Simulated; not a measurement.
Crystal: GePd.

```
Ge Pd
1.0
     3.17167    0.00000    0.00000
     0.00000    3.17167    0.00000
     0.00000    0.00000    3.17167
Ge Pd
1 1
Direct
  0.00000 0.00000 0.00000
  0.50000 0.50000 0.50000
```

The cell was built by a generator and needn't be a form met in nature.

* Program: an electronic-structure code
* Task: relaxation of cell and atoms
* Functional: HSEsol
* Potentials or basis: built-in PAW
* Cutoff: 420 eV (not typed: the program's choice for these potentials)
* k mesh: 4 × 4 × 4
* Occupations: fermi-dirac, width 0.05 eV
* Spin: no spin polarisation

At the start: volume 15.95 Å³/atom.

Task: Where does the relaxation end?

Result: It ends after 5 steps and the volume is 14.70 Å³/atom (-7.9 %); space group Pm-3m (No. 221, to 0.05 Å).

Step by step:
| step | energy change (eV) | largest force (eV/Å) | volume (Å³) |
| --- | --- | --- | --- |
| 1 | 0.0000 | 0.0000 | 31.91 |
| 2 | -0.0257 | 0.0000 | 27.48 |
| 3 | -0.0971 | 0.0000 | 29.73 |
| 4 | -0.0994 | 0.0000 | 29.39 |
| 5 | -0.0968 | 0.0000 | 29.39 |

Final structure:
```yaml
crystal:
  lattice:
    - [3.08612, 0.00000, 0.00000]
    - [0.00000, 3.08612, 0.00000]
    - [0.00000, 0.00000, 3.08612]
  atoms:
    - { symbol: Ge, position: [0.00000, 0.00000, 0.00000] }
    - { symbol: Pd, position: [0.50000, 0.50000, 0.50000] }
```

Caveat: the k mesh is coarse (spacing up to 0.50 Å⁻¹), so the values aren't converged, least of all with exact exchange; the plane-wave basis is chosen anew once the cell has moved, so the energies of steps on either side of that aren't comparable; the PAW data sets come from PBE, with cores solved anew for the run's functional, which leaves a small shift of forces and pressure.

The HSEsol cell relaxation behind this (2 atoms in its input) took 95 s on one NVIDIA H100 GPU, with 2 threads of AMD EPYC 7R13 (Zen 3). The host was shared, so the time is rough. The program was a development build.
